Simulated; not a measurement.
The guess for GeSe was made by a generator: random cell by space group and Wyckoff sites (Cmmm, No. 65). Its size is a rough estimate.

```yaml
crystal:
  lattice:
    - [2.41952, -4.10421, 0.00000]
    - [2.41952, 4.10421, 0.00000]
    - [0.00000, 0.00000, 5.41895]
  atoms:
    - { symbol: Ge, position: [0.39092, 0.60908, 0.00000] }
    - { symbol: Ge, position: [0.60908, 0.39092, 0.00000] }
    - { symbol: Se, position: [0.12509, 0.87491, 0.00000] }
    - { symbol: Se, position: [0.87491, 0.12509, 0.00000] }
```

Computed with an electronic-structure code, DFT PBE, scalar-relativistic, plane waves, PAW. Cutoff 420 eV, Gaussian smearing, Γ-centred meshes. Cell and atoms relax first on a coarse mesh and then on a finer one. In between, the cell is made exact in the group found at 0.06 Å. In metals the finer mesh still leaves noise of several meV/atom or more. The steps can't lower the symmetry of their start. No spin polarisation.

A guess keeps its type if space group and coordination stay and the shape of the cell changes little (axis ratios within about 15 %, angles within 6°); the volume may change.

Problem. Does this structure survive the relaxation?

Solution. It doesn't keep its type. The symmetry stays Cmmm (No. 65). The volume per atom shrinks by 17.2 %, from 26.9 to 22.3 Å³. The shortest distance goes from 1.79 Å (Ge–Ge) to 2.58 Å (Ge–Se). Counting neighbours within 15 % of an atom's shortest distance, the start has Ge 1, Se 2 and the end Ge 6, Se 5. In detail, at the end Ge is surrounded by 1 Se at 2.58 Å, 2 Se at 2.79 Å and 3 Ge at 2.81–2.91 Å; Se is surrounded by 1 Ge at 2.58 Å, 2 Ge at 2.79 Å and 2 Se at 2.81 Å.

```cif
data_structure
_symmetry_space_group_name_H-M 'Cmmm'
_symmetry_Int_Tables_number 65
_cell_length_a 5.5652
_cell_length_b 11.4009
_cell_length_c 2.8087
_cell_angle_alpha 90.000
_cell_angle_beta 90.000
_cell_angle_gamma 90.000
_cell_volume 178.20
loop_
_atom_site_label
_atom_site_type_symbol
_atom_site_symmetry_multiplicity
_atom_site_Wyckoff_symbol
_atom_site_fract_x
_atom_site_fract_y
_atom_site_fract_z
_atom_site_occupancy
Ge1 Ge 4 i 0.50000 0.12745 0.00000 1
Se1 Se 4 i 0.50000 0.35414 0.00000 1
```

The last run used a 10×10×16 mesh (in the run's order of axes) for its 4-atom cell and Gaussian smearing of 0.10 eV. A structure relaxed within its symmetry needn't be a true minimum.

Wall times with 4 atoms in the input, where recorded: PBE single point, 2.5 s; PBE cell relaxation (3 runs), 17 s to 2.8 min each. They ran on one thread of Intel Xeon 6975P-C (Granite Rapids). Launch command: `dft run input.yaml --threads 1 --pin off --max-ram 2048MiB --backend cpu --events-out ev --progress --plain --runs-dir out`. Each time covers all that its run computed. The hosts were shared with other jobs. The program was a development build.
